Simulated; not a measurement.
# PdTe2: a single-point run

The task is a single-point run on PdTe2. The structure is shown as the input types it. The cell is built on a prototype (CdI2 type) and needn't be the phase found in nature.

Program: an electronic-structure code. Level of theory: density functional or hybrid calculation with the settings of its input, plane waves (as first typed). These are calculated values, not measurements.

3 further runs of the same task are left out: 3 that didn't finish.

**1. The system as given**

It takes space group P-3m1 (No. 164, trigonal). The conventional cell has a = 4.054 Å, b = 4.054 Å, c = 5.183 Å, α = 90.00°, β = 90.00°, γ = 120.00°. Around Pd (site symmetry -3m) lie 6 Te at 2.71 Å. Around Te (site symmetry 3m) lie 3 Pd at 2.71 Å.

Structure file:

```cif
data_structure
_symmetry_space_group_name_H-M 'P 1'
_symmetry_Int_Tables_number 1
_cell_length_a 4.0536
_cell_length_b 4.0536
_cell_length_c 5.1831
_cell_angle_alpha 90.000
_cell_angle_beta 90.000
_cell_angle_gamma 120.000
_cell_volume 73.76
loop_
_atom_site_label
_atom_site_type_symbol
_atom_site_fract_x
_atom_site_fract_y
_atom_site_fract_z
_atom_site_occupancy
Pd1 Pd 0.00000 0.00000 0.00000 1
Te1 Te 0.33333 0.66667 0.26316 1
Te2 Te 0.66667 0.33333 0.73684 1
```

**2. Running it**

File input.yaml:

```yaml
crystal:
  lattice:
    - [4.0536363189, 0.0, 0.0]
    - [-2.0268181594, 3.5105520299, 0.0]
    - [0.0, 0.0, 5.1831113035]
  atoms:
    - { symbol: Pd, position: [0.0, 0.0, 0.0] }
    - { symbol: Te, position: [0.3333333333, 0.6666666667, 0.263156041] }
    - { symbol: Te, position: [0.6666666667, 0.3333333333, 0.736843959] }
kpoints:
  mp_grid: { grid: [6, 6, 2] }
hamiltonian:
  xc: hse06
scf:
  occupations: { method: fermi_dirac, width: 0.02 }
  n_extra_bands: 4
  convergence: { dr2_threshold: 1.0 }
  max_iter: 54
output:
  forces: true
  stress: true
  eigenvalues: true
```

Command:

```bash
> dft run input.yaml --threads 4 --pin off --max-ram 3686MiB --backend cpu --events-out ev --progress --plain --runs-dir out
```

Q: Will this input give a usable result? If not, why, and what should change?

This run ends as converged, with warnings (filled band counts differ across k points, force scf threshold loose, stress exchange threshold loose). Its log warns: «scf.convergence.dr2_threshold = 1e0 eV is looser than this run's default, which is 1e-7 eV or tighter. The error in the forces grows as the threshold's square root ...»

The threshold asked is loose, but the program put off the close and ended at dr2 = 1.4e-9, so little accuracy was lost here.

Run again and compare: delete scf.convergence.dr2_threshold (the default then holds).

Of two timed runs behind this (inputs of 3 atoms), the shorter took 12 s of wall time and the longer 13 s, on 4 threads (processor not recorded). Among them: HSE06 single point, 12 s. The program was a development build.
